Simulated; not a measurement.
Theory: DFT PBE, scalar-relativistic, plane waves, PAW. Several structures of LiAl3O from a search were relaxed, and the powder pattern of one of them was computed from 10° to 70° in 2θ (λ = 1.5406 Å).

Cu Kα1 powder pattern (kinematic, no thermal factors).
```csv
2θ (°),relative intensity
22.47,4
24.52,86
28.25,33
28.44,33
37.93,100
37.96,92
38.11,91
42.96,69
43.55,26
45.56,13
45.81,13
50.95,40
58.42,26
58.84,25
58.99,10
59.20,9
59.28,6
59.38,6
62.61,3
62.91,3
65.25,36
68.08,3
68.35,2
68.43,17
68.73,17
68.80,30
69.22,1
69.75,2
```

**Question.** Which structure gives it?
A.

Space group P-3m1 (No. 164). a = 2.850 Å, b = 2.850 Å, c = 18.913 Å, α = 90.00°, β = 90.00°, γ = 120.00°
```
atom  site  symmetry       x       y       z
  Li    2d       3m. 0.6667  0.3333  0.1263
  Al    1a      -3m. 0.0000  0.0000  0.0000
  Al    2c       3m. 0.0000  0.0000  0.7470
  Al    2d       3m. 0.6667  0.3333  0.6246
  Al    1b      -3m. 0.0000  0.0000  0.5000
   O    2d       3m. 0.3333  0.6667  0.0541
```

B.

Space group P3m1 (No. 156). a = 2.894 Å, b = 2.894 Å, c = 9.268 Å, α = 90.00°, β = 90.00°, γ = 120.00°
```tsv
atom	site	symmetry	x	y	z
Li	1a	3m.	0.0000	0.0000	0.2505
Al	1b	3m.	0.3333	0.6667	0.9919
Al	1b	3m.	0.3333	0.6667	0.5069
Al	1c	3m.	0.6667	0.3333	0.7505
O	1c	3m.	0.6667	0.3333	0.1091
```

C.

Space group C2/m (No. 12). a = 6.317 Å, b = 7.163 Å, c = 4.207 Å, α = 90.00°, β = 131.37°, γ = 90.00°
```json
{"atom": "Li", "site": "2b", "symmetry": "2/m", "x": "0.5000", "y": "0.0000", "z": "0.0000"}
{"atom": "Al", "site": "2a", "symmetry": "2/m", "x": "0.0000", "y": "0.0000", "z": "0.0000"}
{"atom": "Al", "site": "4h", "symmetry": "2", "x": "0.5000", "y": "0.7420", "z": "0.5000"}
{"atom": "O", "site": "2d", "symmetry": "2/m", "x": "0.5000", "y": "0.0000", "z": "0.5000"}
```

**Answer.** C. Its strongest line, at 2θ = 37.93°, has d = λ/(2 sin θ) = 2.370 Å and is the (2 0 0) reflection of the conventional C2/m cell with a = 6.317 Å, b = 7.163 Å, c = 4.207 Å, β = 131.4°. The others have their strongest lines at 40.9° (P3m1); 41.2° (P-3m1). In energy it lies 330 meV/atom above the lowest of those shown.

These are computed cells and needn't be stable.

Cost: 3 of the runs behind this (PBE cell relaxation; inputs of 5 to 10 atoms) took 29 s to 1.9 min of wall time each, on one thread of AMD EPYC 7R43 (Zen 3). Launch command: `dft run input.yaml --threads 1 --pin off --max-ram 2560MiB --backend cpu --events-out ev --progress --plain --runs-dir out`. The hosts were shared with other jobs. The program was a development build.
